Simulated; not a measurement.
The elements of this relaxed trial crystal are hidden behind letters.

```
lattice vectors (Å)
   4.2735    0.0000    0.0000
   0.0000    4.2735    0.0000
   0.0000    0.0000   18.4420
fractional positions
X 0.0000 0.0000 0.8267
X 0.5000 0.5000 0.0000
X 0.0000 0.0000 0.1733
X 0.5000 0.5000 0.3463
X 0.5000 0.5000 0.6537
Z 0.0000 0.0000 0.5000
Q 0.5000 0.0000 0.9134
Q 0.0000 0.5000 0.0866
Q 0.5000 0.0000 0.2599
Q 0.0000 0.5000 0.4336
Q 0.5000 0.0000 0.5664
Q 0.0000 0.5000 0.7401
```

Level of theory: DFT PBE, scalar-relativistic, plane waves, PAW. Plane waves to 420 eV, an 8×8×2 mesh through Γ for the 12-atom cell and 0.01 eV Gaussian smearing; no spin polarisation.

* Space group: P-4m2 (No. 115)
* Conventional cell: a = 4.273 Å, c = 18.442 Å
* Volume per atom: 28.07 Å³
* Density: 4.32 g/cm³
* Energy over the elements: +0.007 eV/atom
* Gap on the 8×8×2 mesh of the 12-atom cell: 0.27 eV

Energies are uncorrected and count from the elements' standard states at the same level.

Problem. X is a p-block element of period 3, Z is a p-block element of period 2 and Q is a p-block element of period 5. Which elements are they?

Solution. X = Al, Z = B, Q = Sb, so the formula is Al5BSb6. Density times volume gives a mean mass of 4.32 × 28.07/1.6605 = 73.0 u per atom, and this set has 73.0 u. Al on a site of symmetry 2mm is surrounded by 4 Sb at 2.67 Å; B has 4 Sb at 2.46 Å; around Sb on its first site lie 4 Al at 2.67 Å; 4 more sites not described. Other sets within the hints have nearly the same mass, so mass alone doesn't settle it; this one was computed.

These runs have no spin–orbit coupling, which can matter for Sb. Kohn–Sham gaps at this level usually fall short of measured ones. The missing spin–orbit coupling can work the other way here. A structure relaxed within its symmetry needn't be a true minimum. Another cell of Al5BSb6 relaxed alike, in P31m, lies 33 meV/atom lower, so this cell isn't the stable form at this level.

Wall time of the runs with 12 atoms in the input, where recorded: PBE single point, 21 s; PBE cell relaxation (3 runs), 2.9 to 14 min each. They ran on one thread of Intel Xeon at 2.5 GHz (Skylake/Cascade Lake). Launch command: `dft run input.yaml --threads 1 --pin off --max-ram 2560MiB --backend cpu --events-out ev --progress --plain --runs-dir out`. Each time covers all that its run computed. The hosts were shared, and the program was a development build.
